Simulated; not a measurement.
Here is an unrelaxed guess for ZnSi₂N.

```cif
data_structure
_symmetry_space_group_name_H-M 'P-3m1'
_symmetry_Int_Tables_number 164
_cell_length_a 3.5557
_cell_length_b 3.5557
_cell_length_c 4.5805
_cell_angle_alpha 90.000
_cell_angle_beta 90.000
_cell_angle_gamma 120.000
_cell_volume 50.15
loop_
_atom_site_label
_atom_site_type_symbol
_atom_site_symmetry_multiplicity
_atom_site_Wyckoff_symbol
_atom_site_fract_x
_atom_site_fract_y
_atom_site_fract_z
_atom_site_occupancy
Zn1 Zn 1 a 0.00000 0.00000 0.00000 1
Si1 Si 2 d 0.33333 0.66667 0.21033 1
N1 N 1 b 0.00000 0.00000 0.50000 1
```

The calculation used DFT PBE, scalar-relativistic, plane waves, PAW. Cutoff 420 eV; k points 6×6×4 on the computed 4-atom cell (Γ-centred); Gaussian smearing, width 0.10 eV; no spin polarisation.

Energies over the elements count from the elements' standard structures at the same level (N₂ as a molecule), with no fitted energy shifts.

Problem. Estimate its pressure, forces and energy as it stands.

Solution. The pressure is 21.2 GPa (the mean over three directions, positive in compression), the largest force is 1.93 eV/Å, and the energy is +1.31 eV/atom against the elements. The shortest distance is 2.27 Å.

Problem. How much does it gain on relaxing, and where does it end?

Solution. Relaxing gains about 0.94 eV/atom (the start's value is from the coarse mesh, so the gain is rough) in 39 ionic steps and ends at +0.37 eV/atom on the finer mesh. The symmetry stays P-3m1 (No. 164). The volume per atom grows by 0.9 %, from 12.5 to 12.6 Å³. The shortest distance goes from 2.27 Å (Zn–Si) to 2.06 Å (Si–N). The ratio c/a of the conventional cell changes by a factor of 2.26. Conventional cell: a = 2.716 Å, c = 7.916 Å. Zn has 6 Zn at 2.72 Å and 6 Si at 3.06 Å; around Si lie 3 N at 2.06 Å, 6 Si at 2.72 Å and 3 Zn at 3.06 Å; N has 6 Si at 2.06 Å.

The last run used an 18×18×6 mesh (in the run's order of axes) for its 4-atom cell and Gaussian smearing of 0.10 eV. An odd number of electrons in the primitive cell allows no gap without spin; a larger cell or a magnetic state could open one. The relaxation can't lower the symmetry of the start. A structure relaxed within its symmetry needn't be a true minimum. Another cell of ZnSi2N relaxed alike, in Cmmm, lies 86 meV/atom lower, so this cell isn't the stable form at this level.

Wall times with 4 atoms in the input, where recorded: PBE single point (3 runs), 1.7 to 5.1 s each; PBE cell relaxation (3 runs), 61 s to 1.8 min each. They ran on one thread of Intel Xeon at 2.7 GHz. Launch command: `dft run input.yaml --threads 1 --pin off --max-ram 2560MiB --backend cpu --events-out ev --progress --plain --runs-dir out`. The times give a sense of scale, and aren't a controlled comparison. The hosts were shared, and the program was a development build.
